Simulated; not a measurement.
Geometry optimisation: input, command and trajectory.

```yaml
crystal:
  lattice:
    - [2.8897712359, 0.0, 0.0]
    - [0.0, 4.2478490906, 0.0]
    - [-0.6140850692, 0.0, 4.3709655878]
  atoms:
    - { symbol: Al, position: [0.25, 0.5, 0.0] }
    - { symbol: Ga, position: [0.368080007, 0.0, 0.456026669] }
    - { symbol: "N", position: [0.5416666667, 0.2865524224, 0.875] }
    - { symbol: "N", position: [0.5416666667, 0.7134475776, 0.875] }
basis:
  ecutwfc: 420
kpoints:
  mp_grid: { grid: [6, 4, 4] }
hamiltonian:
  xc: pbe
scf:
  occupations: { method: gaussian, width: 0.1 }
  lower_state_search: "off"
output:
  forces: true
  stress: true
  eigenvalues: true
relax:
  adjacent_minimum: "off"
  f_tol: 0.04
  max_steps: 70
  cell: { stress_tol: 0.4 }
```

```bash
dft run input.yaml --threads 1 --pin off --max-ram 2560MiB --backend cpu --events-out ev --progress --plain --runs-dir out
```

All numbers below come from DFT PBE, scalar-relativistic, plane waves, PAW.

Of 24 frames 10 are shown, positions in Å and forces in eV/Å; the SCF threshold varies from step to step. Steps run on the plane waves of an earlier cell, with a Pulay correction in the pressure. The basis is chosen afresh for the last frame, the zero of the energies, and at times for earlier ones too; energy and pressure step there, also at an unchanged geometry. Here that happened at step 21 (-43 meV/atom, 3.8 GPa); the frames before carry an error of that size.

```xyz
4
Lattice="2.8898 0.0000 0.0000 0.0000 4.2478 0.0000 -0.6141 0.0000 4.3710" Properties=species:S:1:pos:R:3:forces:R:3 pbc="T T T" step=1 free_energy_over_end_meV_per_atom=2567.37 pressure_GPa=58.67
Al    0.7224    2.1239    0.0000  -32.8478    0.0000   16.7077
Ga    0.7836    0.0000    1.9933    0.3795    0.0000    2.0105
N     1.0280    1.2172    3.8246   16.2341  -13.4811   -9.3591
N     1.0280    3.0306    3.8246   16.2341   13.4811   -9.3591
4
Lattice="3.0814 0.0000 0.0855 0.0000 4.5571 0.0000 -0.5255 0.0000 4.1423" Properties=species:S:1:pos:R:3:forces:R:3 pbc="T T T" step=4 free_energy_over_end_meV_per_atom=474.45 pressure_GPa=1.34
Al    0.2599    2.2785   -0.2595   -0.0721    0.0000    0.1276
Ga    1.2607    0.0000    2.1811   -0.0450    0.0000   -0.9494
N     1.2815    1.2364    3.6810    0.0586   -0.2205    0.4109
N     1.2815    3.3206    3.6810    0.0586    0.2205    0.4109
4
Lattice="3.0424 0.0000 0.1798 0.0000 4.5427 0.0000 -0.3746 0.0000 3.9000" Properties=species:S:1:pos:R:3:forces:R:3 pbc="T T T" step=6 free_energy_over_end_meV_per_atom=428.85 pressure_GPa=-0.08
Al    0.2096    2.2713   -0.1753    0.1656    0.0000   -0.2043
Ga    1.3834    0.0000    1.9528    0.1030    0.0000   -0.5205
N     1.3786    1.1835    3.5660   -0.1343   -0.1482    0.3625
N     1.3786    3.3592    3.5660   -0.1343    0.1482    0.3625
4
Lattice="3.0234 0.0000 0.2918 0.0000 4.6597 0.0000 -0.2011 0.0000 3.2872" Properties=species:S:1:pos:R:3:forces:R:3 pbc="T T T" step=9 free_energy_over_end_meV_per_atom=273.99 pressure_GPa=8.01
Al    0.1227    2.3298   -0.1077    0.9682    0.0000   -0.6763
Ga    1.5880    0.0000    1.4883   -0.0852    0.0000    0.9620
N     1.4949    1.1398    3.1838   -0.4416    1.4657   -0.1428
N     1.4949    3.5199    3.1838   -0.4416   -1.4657   -0.1428
4
Lattice="2.9869 0.0000 0.3013 0.0000 5.0824 0.0000 -0.1790 0.0000 3.0232" Properties=species:S:1:pos:R:3:forces:R:3 pbc="T T T" step=11 free_energy_over_end_meV_per_atom=104.47 pressure_GPa=2.55
Al    0.1159    2.5412   -0.1560    0.8020    0.0000   -0.2213
Ga    1.6016    0.0000    1.4222   -0.1527    0.0000    0.3618
N     1.4848    1.3092    2.9578   -0.3245   -0.1986   -0.0701
N     1.4848    3.7733    2.9578   -0.3245    0.1986   -0.0701
4
Lattice="2.9127 0.0000 0.3778 0.0000 5.1939 0.0000 -0.0475 0.0000 3.0506" Properties=species:S:1:pos:R:3:forces:R:3 pbc="T T T" step=14 free_energy_over_end_meV_per_atom=79.44 pressure_GPa=-0.34
Al    0.1476    2.5970   -0.2044    0.0398    0.0000    0.0040
Ga    1.5855    0.0000    1.5058   -0.0129    0.0000    0.0461
N     1.5589    1.3248    3.0355   -0.0136    0.0655   -0.0249
N     1.5589    3.8692    3.0355   -0.0136   -0.0655   -0.0249
4
Lattice="2.8572 0.0000 0.5998 0.0000 5.1967 0.0000 0.3001 0.0000 3.0420" Properties=species:S:1:pos:R:3:forces:R:3 pbc="T T T" step=16 free_energy_over_end_meV_per_atom=49.70 pressure_GPa=0.00
Al    0.1301    2.5984   -0.1986   -0.1206    0.0000    0.0075
Ga    1.6949    0.0000    1.6257    0.0202    0.0000    0.0454
N     1.8492    1.3287    3.1521    0.0502   -0.0695   -0.0264
N     1.8492    3.8680    3.1521    0.0502    0.0695   -0.0264
4
Lattice="2.8521 0.0000 0.6299 0.0000 5.2252 0.0000 0.3466 0.0000 3.0098" Properties=species:S:1:pos:R:3:forces:R:3 pbc="T T T" step=19 free_energy_over_end_meV_per_atom=47.57 pressure_GPa=0.04
Al    0.1184    2.6126   -0.1901   -0.0037    0.0000    0.0018
Ga    1.7176    0.0000    1.6306   -0.0003    0.0000   -0.0015
N     1.8907    1.3356    3.1354    0.0020    0.0190   -0.0002
N     1.8907    3.8895    3.1354    0.0020   -0.0190   -0.0002
4
Lattice="2.8502 0.0000 0.6306 0.0000 5.2296 0.0000 0.3482 0.0000 3.0065" Properties=species:S:1:pos:R:3:forces:R:3 pbc="T T T" step=21 free_energy_over_end_meV_per_atom=4.98 pressure_GPa=3.89
Al    0.1180    2.6148   -0.1893   -0.0005    0.0000    0.0002
Ga    1.7172    0.0000    1.6294   -0.0001    0.0000   -0.0003
N     1.8912    1.3377    3.1327    0.0003    0.0074    0.0000
N     1.8912    3.8920    3.1327    0.0003   -0.0074    0.0000
4
Lattice="2.8630 0.0000 0.6616 0.0000 5.3063 0.0000 0.3924 0.0000 2.9969" Properties=species:S:1:pos:R:3:forces:R:3 pbc="T T T" step=24 free_energy_over_end_meV_per_atom=0.00 pressure_GPa=0.06
Al    0.1154    2.6531   -0.1868   -0.0001    0.0000   -0.0006
Ga    1.7427    0.0000    1.6424    0.0010    0.0000   -0.0015
N     1.9393    1.3611    3.1406   -0.0004    0.0001    0.0010
N     1.9393    3.9452    3.1406   -0.0004   -0.0001    0.0010
```

The start is a random arrangement. At the end the space group is P2/m (tolerance 0.05 Å).

It took 38 s on 1 thread of AMD EPYC 9R45 (Zen 5) (shared host), peak memory 0.43 GiB.

The k mesh is coarse.